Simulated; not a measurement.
The calculation used an electronic-structure code, DFT PBE, scalar-relativistic, plane waves, PAW, and for the lanthanide a 4f-in-core norm-conserving potential. Settings: cutoff 690 eV, Γ-centred meshes spaced at most about 0.3 Å⁻¹, and about 0.25 Å⁻¹ or finer for metals (2π included), Gaussian smearing. No spin polarisation in the final relaxations.

All energies are static (0 K, no zero-point motion). All come from trial cells, and lower structures may exist.

Question: Order these relaxed structures of TbSi2 by energy, lowest first, with the energy over the lowest of them.
A.

```cif
data_structure
_symmetry_space_group_name_H-M 'P6_3/mmc'
_symmetry_Int_Tables_number 194
_cell_length_a 3.7620
_cell_length_b 3.7620
_cell_length_c 10.3571
_cell_angle_alpha 90.000
_cell_angle_beta 90.000
_cell_angle_gamma 120.000
_cell_volume 126.94
loop_
_atom_site_label
_atom_site_type_symbol
_atom_site_symmetry_multiplicity
_atom_site_Wyckoff_symbol
_atom_site_fract_x
_atom_site_fract_y
_atom_site_fract_z
_atom_site_occupancy
Tb1 Tb 2 c 0.33333 0.66667 0.25000 1
Si1 Si 4 f 0.33333 0.66667 0.54843 1
```

B.

```cif
data_structure
_symmetry_space_group_name_H-M 'Cmmm'
_symmetry_Int_Tables_number 65
_cell_length_a 3.8681
_cell_length_b 7.5329
_cell_length_c 4.0062
_cell_angle_alpha 90.000
_cell_angle_beta 90.000
_cell_angle_gamma 90.000
_cell_volume 116.73
loop_
_atom_site_label
_atom_site_type_symbol
_atom_site_symmetry_multiplicity
_atom_site_Wyckoff_symbol
_atom_site_fract_x
_atom_site_fract_y
_atom_site_fract_z
_atom_site_occupancy
Tb1 Tb 2 a 0.00000 0.00000 0.00000 1
Si1 Si 4 j 0.00000 0.66060 0.50000 1
```

C.

```cif
data_structure
_symmetry_space_group_name_H-M 'P4/nmm:1'
_symmetry_Int_Tables_number 129
_cell_length_a 3.9816
_cell_length_b 3.9816
_cell_length_c 7.4298
_cell_angle_alpha 90.000
_cell_angle_beta 90.000
_cell_angle_gamma 90.000
_cell_volume 117.79
loop_
_atom_site_label
_atom_site_type_symbol
_atom_site_symmetry_multiplicity
_atom_site_Wyckoff_symbol
_atom_site_fract_x
_atom_site_fract_y
_atom_site_fract_z
_atom_site_occupancy
Tb1 Tb 2 c 0.50000 0.00000 0.31763 1
Si1 Si 2 a 0.00000 0.00000 0.00000 1
Si2 Si 2 c 0.50000 0.00000 0.71222 1
```

D.

```cif
data_structure
_symmetry_space_group_name_H-M 'I4/mmm'
_symmetry_Int_Tables_number 139
_cell_length_a 5.4790
_cell_length_b 5.4790
_cell_length_c 4.7601
_cell_angle_alpha 90.000
_cell_angle_beta 90.000
_cell_angle_gamma 90.000
_cell_volume 142.90
loop_
_atom_site_label
_atom_site_type_symbol
_atom_site_symmetry_multiplicity
_atom_site_Wyckoff_symbol
_atom_site_fract_x
_atom_site_fract_y
_atom_site_fract_z
_atom_site_occupancy
Tb1 Tb 2 a 0.00000 0.00000 0.00000 1
Si1 Si 4 d 0.00000 0.50000 0.25000 1
```

Answer: B (0 meV/atom), A (47 meV/atom), C (296 meV/atom), D (491 meV/atom). Forms: B Cmmm; A P6_3/mmc; C Cu2Sb type, P4/nmm; D I4/mmm. Counting Si atoms around Tb (those within 1.25 times the shortest such distance or 1.15 times the sum of covalent radii): B has Tb 12; A has Tb 8; C has Tb 9; D has Tb 8. B holds Si–Si nets (shortest 2.36 Å); A holds Si–Si nets (shortest 2.39 Å); D holds Si–Si chains (shortest 2.38 Å) (bonds between like non-metal atoms; other contacts aren't counted).

Cells relaxed within their symmetry can be saddle points. The part of the Crystallography Open Database at hand lists TbSi2 in space group No. 191, which no cell shown has. Some candidate types were left out of the draw beforehand, so a known form may be missing.

The lanthanide is trivalent by construction, without f bands, f moments or other valences.

Cost: 4 of the runs behind this (PBE cell relaxation; inputs of 3 to 6 atoms) took 74 s to 4.4 min of wall time each, on one thread of Arm Neoverse V2. Launch command: `dft run input.yaml --threads 1 --pin off --max-ram 2560MiB --backend cpu --events-out ev --progress --plain --runs-dir out`. The hosts were shared, so the times are rough. The program was a development build.
